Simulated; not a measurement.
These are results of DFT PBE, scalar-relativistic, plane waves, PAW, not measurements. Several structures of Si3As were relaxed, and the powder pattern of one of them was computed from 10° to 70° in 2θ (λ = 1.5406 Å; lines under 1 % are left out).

Cu Kα1 powder pattern (kinematic, no thermal factors).
| 2θ (°) | relative intensity |
| --- | --- |
| 14.23 | 26 |
| 20.30 | 8 |
| 28.77 | 20 |
| 29.03 | 9 |
| 32.23 | 100 |
| 32.23 | 49 |
| 32.47 | 13 |
| 38.25 | 10 |
| 41.07 | 3 |
| 41.26 | 69 |
| 41.27 | 36 |
| 46.17 | 6 |
| 46.64 | 2 |
| 48.73 | 4 |
| 50.80 | 21 |
| 50.80 | 41 |
| 51.30 | 3 |
| 53.03 | 2 |
| 53.51 | 23 |
| 53.52 | 11 |
| 55.25 | 1 |
| 59.58 | 2 |
| 59.58 | 5 |
| 59.83 | 2 |
| 60.17 | 12 |
| 61.45 | 15 |
| 61.46 | 8 |
| 61.59 | 4 |
| 62.18 | 1 |
| 63.82 | 1 |
| 67.44 | 16 |
| 67.44 | 7 |

Task: Which structure gives it?
A. Space group Pm-3m (No. 221), cubic, a = 4.019 Å. Si is surrounded by 4 As at 2.84 Å and 8 Si at 2.84 Å; As has 12 Si at 2.84 Å.
B. Space group P4/mmm (No. 123), tetragonal, a = 3.322 Å, c = 5.766 Å. Around Si on a site of symmetry 4mm lie 5 Si at 2.59–2.68 Å, 4 As at 2.83 Å and 5 Si at 3.17–3.32 Å; around Si on a site of symmetry 4/mmm lie 8 Si at 2.68 Å, 2 As at 2.88 Å and 4 Si at 3.32 Å; As has 10 Si at 2.83–2.88 Å and 4 As at 3.32 Å.
C. Space group Pmmn (No. 59), orthorhombic, a = 3.592 Å, b = 6.146 Å, c = 6.220 Å. Si on a site of symmetry m is surrounded by 3 Si at 2.53 Å and 3 As at 2.63–2.64 Å; Si on a site of symmetry mm2 is surrounded by 6 Si at 2.53 Å; As has 6 Si at 2.63–2.64 Å.

Result: C. Its strongest line, at 2θ = 32.23°, has d = λ/(2 sin θ) = 2.775 Å and is the (1 1 1) reflection of the conventional Pmmn cell with a = 3.592 Å, b = 6.146 Å, c = 6.220 Å. The others have their strongest lines at 38.8° (A); 41.4° (B).

The cells needn't be stable.
